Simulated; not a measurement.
# Harmonic thermodynamics of Mg$_{3}$ZnO$_{4}$

Method: DFT PBE, scalar-relativistic, plane waves, PAW. Settings: 420 eV plane-wave cutoff, Γ-centred 8×8×8 mesh, fixed occupations. No spin polarisation. Phonons by linear response, acoustic sum rule imposed.

The cell, relaxed at this level:
```
CELL_PARAMETERS angstrom
-2.30487 2.30487 4.61000
2.30487 -2.30487 4.61000
2.30487 2.30487 -4.61000
ATOMIC_POSITIONS crystal
Mg 0.50000 0.50000 0.00000
Mg 0.25000 0.75000 0.50000
Mg 0.75000 0.25000 0.50000
Zn 0.00000 0.00000 0.00000
O 0.62163 0.12600 0.00000
O 0.87400 0.87400 0.49563
O 0.12600 0.62163 0.00000
O 0.37837 0.37837 0.50437
```

The structure comes from a generated guess, relaxed at this level; another structure or a mixture of phases may lie lower. The q mesh is coarse, so values between its points are rough.

Force constants from linear response on a 2×2×2 q mesh, interpolated to a fine mesh.

Phonon density of states, in bins of 10 cm⁻¹:
(bin centre (cm⁻¹), share of modes (%)): (5, 0.0), (15, 0.0), (25, 0.0), (35, 0.1), (45, 0.1), (55, 0.2), (65, 0.3), (75, 0.4), (85, 0.6), (95, 0.8), (105, 1.2), (115, 2.5), (125, 2.2), (135, 2.1), (145, 2.2), (155, 1.1), (165, 1.6), (175, 2.4), (185, 2.3), (195, 2.0), (205, 1.8), (215, 2.3), (225, 1.2), (235, 1.4), (245, 1.5), (255, 1.6), (265, 1.2), (275, 1.2), (285, 1.2), (295, 1.1), (305, 0.7), (315, 0.7), (325, 0.9), (335, 1.3), (345, 2.5), (355, 2.4), (365, 1.1), (375, 1.4), (385, 0.7), (395, 0.6), (405, 0.8), (415, 0.3), (425, 2.4), (435, 3.8), (445, 4.2), (455, 1.9), (465, 0.2), (475, 0.0), (485, 1.4), (495, 13.6), (505, 5.8), (515, 2.8), (525, 3.6), (535, 1.9), (545, 1.4), (555, 1.2), (565, 1.1), (575, 0.9), (585, 0.6), (595, 0.7), (605, 0.7), (615, 0.6), (625, 0.6), (635, 0.4), (645, 0.2), (655, 0.0)

Task: How much zero-point energy does an atom carry?

Result: 67.9 meV.

Task: How large are the vibrational entropy and heat capacity at 300 K?

Result: S = 2.09 k_B and C_V = 2.29 k_B per atom, 76 % of the Dulong–Petit value.

Task: Tabulate them against temperature.

Result:
```tsv
T (K)	F_vib (meV/atom)	S (k_B/atom)	C_V (k_B/atom)
100	66.8	0.41	0.77
200	59.7	1.27	1.75
300	45.1	2.09	2.29
400	24.0	2.79	2.56
500	-2.6	3.38	2.70
600	-33.9	3.88	2.79
700	-69.3	4.31	2.84
800	-108.1	4.69	2.88
900	-150.1	5.03	2.90
1000	-194.8	5.34	2.92
```

Cost: the PBE phonon run behind this took 7.1 min on 4 threads of AMD EPYC 9R45 (Zen 5), with a peak memory of 3.9 GiB. The command was `dft run input.yaml --threads 4 --pin off --max-ram 8192MiB --backend cpu --events-out ev --progress --plain --runs-dir out`. The host was shared, and the program was a development build.
